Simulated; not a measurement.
Runs of the program on CuO. The structure is cubic, space group F-43m (No. 216). The conventional cell has a = 4.655 Å, b = 4.655 Å, c = 4.655 Å, α = 90.00°, β = 90.00°, γ = 90.00°. Around Cu (site symmetry -43m) lie 4 O at 2.02 Å. O (site symmetry -43m) is surrounded by 4 Cu at 2.02 Å. Measurements of this composition are mostly on another form, of space group No. 15.

| task | level | U | cell | k mesh | cutoff (eV) | points for each segment of the path | hubbard projectors | double counting | atoms under strain | gap on the mesh (eV) | pressure (GPa) | relaxed volume (Å³/atom) |
| --- | --- | --- | --- | --- | --- | --- | --- | --- | --- | --- | --- | --- |
| band structure | BLYP | - | as given | 10 × 10 × 10 | 420 | 14 | - | - | - | none | (b) | - |
| band structure | PBEsol | - | as given | 10 × 10 × 10 | 420 | 14 | - | - | - | none | -15.6 | - |
| relaxation of cell and atoms | r2SCAN+U | Cu d U = 5.3 eV | relaxed | 10 × 10 × 10 | 500 | - | ortho-atomic (the default) | fll (the default) | - | none | 0.0 | 11.33 |
| relaxation of cell and atoms | r2SCAN | - | relaxed | 10 × 10 × 10 | 500 | - | - | - | - | none | 0.0 | 11.12 |
| relaxation of cell and atoms | PBEsol+U | Cu d U = 5.3 eV | relaxed | 10 × 10 × 10 | 420 | - | ortho-atomic (the default) | fll (the default) | - | none | 0.0 | 11.23 |
| band structure | LDA+U | Cu d U = 4.5 eV | as given | 10 × 10 × 10 | 420 | 14 | ortho-atomic (the default) | fll (the default) | - | none | (a) | - |
| elastic constants | PBEsol | - | as given | 8 × 8 × 8 | 420 | - | - | - | relaxed | none | (c) | - |
| relaxation of cell and atoms | LDA | - | relaxed | 10 × 10 × 10 | 420 | - | - | - | - | none | 0.0 | 10.59 |

Alike in all rows: potentials or basis built-in PAW; no spin polarisation; smearing fermi-dirac 0.05 eV.

Task: Estimate the missing entries.

Result: (a) -18.2; (b) -5.2; (c) -15.7.

Caveats: an odd number of electrons without spin polarisation forces a metal; a magnetic or distorted state may lie lower; the run has no spin polarisation; the PAW data sets come from PBE, with cores solved anew for the run's functional, which leaves a small shift of forces and pressure; semilocal functionals often make such compounds metallic where correlation or magnetic order opens a gap, which also shifts bond lengths (some runs); the plane-wave basis is chosen anew once the cell has moved, so the energies of steps on either side of that aren't comparable (some runs); U without spin polarisation on a metal has little footing (some runs).

A gap of «none» marks a metal or a gap under the smearing width.

Runs at the PBE level aren't shown here.

Run times: 8 timed runs behind this (inputs of 2 atoms) needed 3.3 to 19 s of wall time each (median 12 s), on 2 threads of Arm Neoverse V1. Among them: BLYP band structure, 3.3 s; PBEsol band structure, 3.7 s; LDA cell relaxation, 10 s; PBEsol+U cell relaxation, 13 s; r2SCAN+U cell relaxation, 16 s; PBEsol elastic-constant run, 19 s. Launch command: `dft run input.yaml --threads 2 --pin off --max-ram 5632MiB --backend cpu --events-out ev --progress --plain --runs-dir out`. Each time covers all that its run computed. The hosts were shared with other jobs. The program was a development build.
